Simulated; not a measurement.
Level of theory: DFT PBE, scalar-relativistic, plane waves, PAW. Settings: cutoff 420 eV, Γ-centred meshes spaced at most about 0.3 Å⁻¹, and about 0.25 Å⁻¹ or finer for metals (2π included), Gaussian smearing. No spin polarisation.

These are static total energies at zero pressure.

Question: Which of these relaxed structures of TiW₂N₃ is the lowest in energy?
A. Space group P-6m2 (No. 187), hexagonal, a = 2.879 Å, c = 8.473 Å. Around Ti lie 6 N at 2.20 Å, 2 W at 2.80 Å and 6 Ti at 2.88 Å; W has 6 N at 2.14–2.20 Å, 1 Ti at 2.80 Å and 7 W at 2.87–2.88 Å; N on a site of symmetry -6m2 has 6 W at 2.20 Å; N on a site of symmetry 3m is surrounded by 3 W at 2.14 Å and 3 Ti at 2.20 Å.
B. Space group P-62m (No. 189), hexagonal, a = 4.974 Å, c = 2.814 Å. Ti is surrounded by 6 N at 2.17 Å, 2 Ti at 2.81 Å and 6 W at 2.87 Å; W is surrounded by 6 N at 2.18 Å, 5 W at 2.81–2.87 Å and 3 Ti at 2.87 Å; around N lie 2 Ti at 2.17 Å and 4 W at 2.18 Å.
C. Space group P-3m1 (No. 164), trigonal, a = 2.961 Å, c = 7.915 Å. Ti is surrounded by 6 N at 2.09 Å, 6 Ti at 2.96 Å and 6 W at 3.03 Å; around W lie 6 N at 2.15–2.24 Å, 6 W at 2.96 Å and 3 Ti at 3.03 Å; N on a site of symmetry 3m is surrounded by 3 Ti at 2.09 Å and 3 W at 2.15 Å; N on a site of symmetry -3m has 6 W at 2.24 Å.

Answer: B. The next of these, A, lies 61 meV/atom higher. Counting N atoms around Ti and W (those within 1.25 times the shortest such distance or 1.15 times the sum of covalent radii): B has Ti 6, W 6; A has Ti 6, W 6; C has Ti 6, W 6. All come from invented guesses.

Spin–orbit coupling, which can matter for W, is left out. Cells relaxed within their symmetry can be saddle points. Some candidate types were left out of the draw beforehand, so a known form may be missing.
